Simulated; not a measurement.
# LaCuSn2, settings compared

The command:

```bash
dft run input.yaml --threads 1 --pin off --max-ram 2560MiB --backend cpu --events-out ev --progress --plain --runs-dir out
```

input.yaml:

```yaml
crystal:
  lattice:
    - [4.644135, 0.0, 0.0]
    - [2.322068, -9.933571, 0.0]
    - [0.0, 0.0, -4.593324]
  atoms:
    - { symbol: Sn, position: [0.042, 0.916, 0.75] }
    - { symbol: Sn, position: [0.958, 0.084, 0.25] }
    - { symbol: La, position: [0.391, 0.218, 0.75] }
    - { symbol: La, position: [0.609, 0.782, 0.25] }
    - { symbol: Sn, position: [0.751, 0.498, 0.75] }
    - { symbol: Sn, position: [0.249, 0.502, 0.25] }
    - { symbol: Cu, position: [0.174, 0.652, 0.75] }
    - { symbol: Cu, position: [0.826, 0.348, 0.25] }
  symmetry: { tolerance: 0.0003 }
kpoints:
  mp_grid: { grid: [4, 4, 4], shift: [0, 0, 0] }
magnetization:
  spin_polarized: false
scf:
  occupations: { method: methfessel_paxton, width: 0.2493 }
hamiltonian:
  pseudopotentials: { kind: paw }
  xc: pbe
basis:
  ecutwfc: 420
output:
  forces: true
  stress: true
  eigenvalues: true
relax:
  max_steps: 40
  cell: {}
```

Origin of the cell: a known structure type with other elements, at an estimated volume, so it need not be a known compound.

Output of this run (shortened):

```
Pseudopotentials: kind: paw
Pseudopotential: Sn, paw, valence charge 14, recommended cutoff 420 eV (normal), Sn.paw
Pseudopotential: La, paw, valence charge 11, recommended cutoff 420 eV (normal), La.paw
Pseudopotential: Cu, paw, valence charge 19, recommended cutoff 420 eV (normal), Cu.paw
Functional definition: PBE
  exchange = pbe_x(kappa = kappa, mu = beta*pi^2/3)
  correlation = pbe_c(beta = beta)
Crystal: 8 atoms, lattice volume = 211.903 Å³
Basis set: ecut = 420 eV, 4153 PW (Γ), exchange–correlation on 64×144×64 points (8 copies of the dense FFT grid, shifted against one another)
Bands: 70, of which v1, the nominal top of the filled ones, is band 58 counted from 1 (57 counted from 0)
Symmetry: 8 space group operations
Space group: Cmcm (ITA 63), of the structure as read, at distance tolerance 1.8e-3 Å
[… 7 lines left out …]
Initial density: superposition of atomic densities (neutral atoms: chi_scale 0, normalization atom), corrected by the library's trained network
Functional: x = pbe(κ = 0.804, μ = 0.219515), c = pbe(β = 0.066725)
SCF iter   1: F=—  HF=-49851.462014 eV  Δρ=2.30e-3  dr2=1.67e-2
SCF iter   2: F=—  HF=-49851.463007 eV  S|Δr|=    0.00e0  Δρ=1.59e-3  dr2=7.84e-3
SCF iter   3: F=—  HF=-49851.463358 eV  S|Δr|=    0.00e0  Δρ=2.03e-3  dr2=8.27e-3
SCF iter   4: F=—  HF=-49851.462181 eV  S|Δr|=    0.00e0  Δρ=4.06e-4  dr2=6.55e-4
SCF iter   5: F=—  HF=-49851.462096 eV  S|Δr|=    0.00e0  Δρ=2.33e-4  dr2=2.00e-4
SCF iter   6: F=—  HF=-49851.462066 eV  S|Δr|=    0.00e0  Δρ=4.87e-5  dr2=3.28e-5
SCF iter   7: F=—  HF=-49851.462185 eV  S|Δr|=    0.00e0  Δρ=4.31e-5  dr2=8.16e-6
SCF iter   8: F=—  HF=-49851.462184 eV  S|Δr|=    0.00e0  Δρ=1.36e-5  dr2=5.97e-7
SCF iter   9: F=—  HF=-49851.462184 eV  S|Δr|=    0.00e0  Δρ=1.65e-5  dr2=5.42e-7
SCF iter  10: F=-49851.462184 eV  HF=-49851.462184 eV  S|Δr|=    0.00e0  Δρ=1.17e-6  dr2=6.82e-9
relax step   1: F+E_penalty+E_count = -49851.462184 eV  Δ(F+E_penalty+E_count) = +0.000e0 eV  max|allowed force component| = 3.070e-1 eV/Å  Δτ_max = 0.0000 Å  P = -3.707 GPa  Ω = 211.903 Å³ […]
relax step   2: F+E_penalty+E_count = -49851.706690 eV  Δ(F+E_penalty+E_count) = -2.445e-1 eV  max|allowed force component| = 1.159e-1 eV/Å  Δτ_max = 0.0874 Å  P = +1.538 GPa  Ω = 194.720 Å³ […]
relax step   3: F+E_penalty+E_count = -49851.734451 eV  Δ(F+E_penalty+E_count) = -2.776e-2 eV  max|allowed force component| = 1.181e-1 eV/Å  Δτ_max = 0.0226 Å  P = -0.244 GPa  Ω = 199.755 Å³ […]
relax step   4: F+E_penalty+E_count = -49851.737474 eV  Δ(F+E_penalty+E_count) = -3.024e-3 eV  max|allowed force component| = 1.582e-2 eV/Å  Δτ_max = 0.0139 Å  P = -0.058 GPa  Ω = 199.212 Å³ […]
relax step   5: F+E_penalty+E_count = -49851.739611 eV  Δ(F+E_penalty+E_count) = -2.137e-3 eV  max|allowed force component| = 1.227e-2 eV/Å  Δτ_max = 0.0177 Å  P = +0.065 GPa  Ω = 198.811 Å³ […]
relax step   6: F+E_penalty+E_count = -49851.740073 eV  Δ(F+E_penalty+E_count) = -4.619e-4 eV  max|allowed force component| = 9.109e-3 eV/Å  Δτ_max = 0.0078 Å  P = +0.055 GPa  Ω = 198.870 Å³ […]
relax step   7: F+E_penalty+E_count = -49851.740106 eV  Δ(F+E_penalty+E_count) = -3.287e-5 eV  max|allowed force component| = 1.438e-3 eV/Å  Δτ_max = 0.0032 Å  P = +0.000 GPa  Ω = 199.024 Å³ […]
relax step   8: F+E_penalty+E_count = -49851.737053 eV  Δ(F+E_penalty+E_count) = +3.053e-3 eV  max|allowed force component| = 1.875e-3 eV/Å  Δτ_max = 0.0000 Å  P = +0.006 GPa  Ω = 199.024 Å³  stress off target by 1.00e-2 GPa […]
SCF 8 converged in 8 iterations: F = -49851.737053 eV  dr2 = 1.79e-11
basis re-selected at this cell: Δ(F+E_penalty+E_count) = +3.053e-3 eV, ΔP = +0.005 GPa vs the last step (what re-selecting the basis moved, of the pressure what is left beyond the Pulay corre […]
SCF converged after 8 iterations
Stability not checked: this state was not tested for a lower state beside it, because cold or Methfessel-Paxton smearing, or corrected tetrahedra, fill the levels in a way that the test cannot read (fill_not_monotonic; […]
Free energy (F): -49851.737053 eV
Harris-Foulkes:  -49851.737053 eV  (|F-HF|=1.46e-11)
Internal energy: -49851.736163 eV  (E = F + TS)
E sigma→0 (E₀):  -49851.736831 eV
Entropy (-TS):   -0.000890 eV (-0.111 meV/atom)
Fermi energy:    12.236736 eV
--- Per-component energies (eV) ---
  E_band       = -1234.869726
  E_kinetic    = 1732.244390
  E_local      = -16897.034220  (includes V_loc(G=0)·N_el)
  E_nonlocal   = 845.149404
  E_hartree    = 8232.047918
  E_xc         = -1986.567891
  E_vxc        = -909.552355  (∫ρ·V_xc dr)
  E_paw        = -30714.400138  (= ΣΔE_a)
  E_vpaw       = -2469.773647  (= ΣTr[D̂ρ^β])
  E_aug_tail   = 0.000543  (compensation charges beyond the density's cutoff)
  E_ewald      = -11063.176169
  E_smearing   = -0.000890  (= −TS)
  Σ components = -49851.737053   (vs F -49851.737053, Δ=0.00e0)
--- Forces (eV/Å), atoms counted from 1 ---
  atom   1  Sn     0.000000    -0.000922     0.000000
  atom   2  Sn    -0.000000     0.000922     0.000000
  atom   3  La    -0.000000     0.000822     0.000000
  atom   4  La     0.000000    -0.000822     0.000000
  atom   5  Sn    -0.000000     0.001875     0.000000
  atom   6  Sn     0.000000    -0.001875     0.000000
  atom   7  Cu     0.000000    -0.001161     0.000000
  atom   8  Cu    -0.000000     0.001161     0.000000
  max |Σ_I F_I| component: 2.17e-19 eV/Å
--- Stress (GPa, compression-positive) ---
        0.010012       0.000000       0.000000
        0.000000       0.002658       0.000000
        0.000000       0.000000       0.004065
  P = ⅓ Tr σ = 0.0056 GPa (0.056 kbar)
--- Relaxed structure (7 steps of the walk, 7 accepted, 1 SCFs on fresh bases) ---
  F+E_penalty+E_count = -49851.737053 eV   max|allowed force component| = 1.875e-3 eV/Å   (the final SCF, on the basis selected at the relaxed cell)
  cell:  # Å, volume = 199.0242 Å³
    - [4.511806, 1.135e-7, 0.0]
    - [2.255903, -9.415290, 0.0]
    - [0.0, 0.0, -4.685130]
  atoms:
    - { symbol: Sn, position: [0.041878, 0.916243, 0.75] }
    - { symbol: Sn, position: [0.958122, 0.083757, 0.25] }
    - { symbol: La, position: [0.393638, 0.212723, 0.75] }
    - { symbol: La, position: [0.606362, 0.787277, 0.25] }
    - { symbol: Sn, position: [0.750936, 0.498128, 0.75] }
    - { symbol: Sn, position: [0.249064, 0.501872, 0.25] }
    - { symbol: Cu, position: [0.176422, 0.647156, 0.75] }
    - { symbol: Cu, position: [0.823578, 0.352844, 0.25] }
```

The same input was run again with these changes:

1. `scf.mixing.algorithm` default → anderson; `scf.mixing.beta` default → 0.7; `scf.mixing.ndim` default → 8
2. `crystal.symmetry` { tolerance: 0.0003 } → { detect: false }
3. `basis.ecutwfc` 420 → "200 eV"
4. `scf.mixing.algorithm` default → msr1; `scf.mixing.beta` default → 0.3; `scf.mixing.ndim` default → 2; `hamiltonian.dispersion` default → d3bjatm

```json
{"run": "base", "end": "converged", "SCF iterations": "67", "volume (Å³/atom)": "24.88", "max force component (eV/Å)": "0.002", "gap on mesh (eV)": "–", "moment (μB)": "–", "ΔE(σ→0) (meV/atom)": "0"}
{"run": "1", "end": "converged", "SCF iterations": "79", "volume (Å³/atom)": "24.88", "max force component (eV/Å)": "0.002", "gap on mesh (eV)": "–", "moment (μB)": "–", "ΔE(σ→0) (meV/atom)": "0.00"}
{"run": "2", "end": "converged", "SCF iterations": "66", "volume (Å³/atom)": "24.88", "max force component (eV/Å)": "0.008", "gap on mesh (eV)": "–", "moment (μB)": "–", "ΔE(σ→0) (meV/atom)": "0.01"}
{"run": "3", "end": "relaxation steps ran out", "SCF iterations": "291", "volume (Å³/atom)": "–", "max force component (eV/Å)": "–", "gap on mesh (eV)": "–", "moment (μB)": "–", "ΔE(σ→0) (meV/atom)": "–"}
{"run": "4", "end": "converged", "SCF iterations": "112", "volume (Å³/atom)": "23.97", "max force component (eV/Å)": "0.007", "gap on mesh (eV)": "–", "moment (μB)": "–", "ΔE(σ→0) (meV/atom)": "–"}
```

Energies are compared only where functional, datasets, charge and starting cell are the same.

Caveats of the base run: no moments, though an odd count or open d shells may carry them; no spin-orbit coupling, though heavy elements are present; the k mesh is coarse if the cell is a metal; the relaxation held the start's symmetry, so the end may be a saddle point; wide smearing.

Run 2: the displaced walk ended near the symmetry of the start; the program displaced the start to leave a saddle point.

The base run took 4.1 min on 1 thread of Arm Neoverse V1, with other jobs on the host, peak memory 0.63 GiB, from the program's own first density.
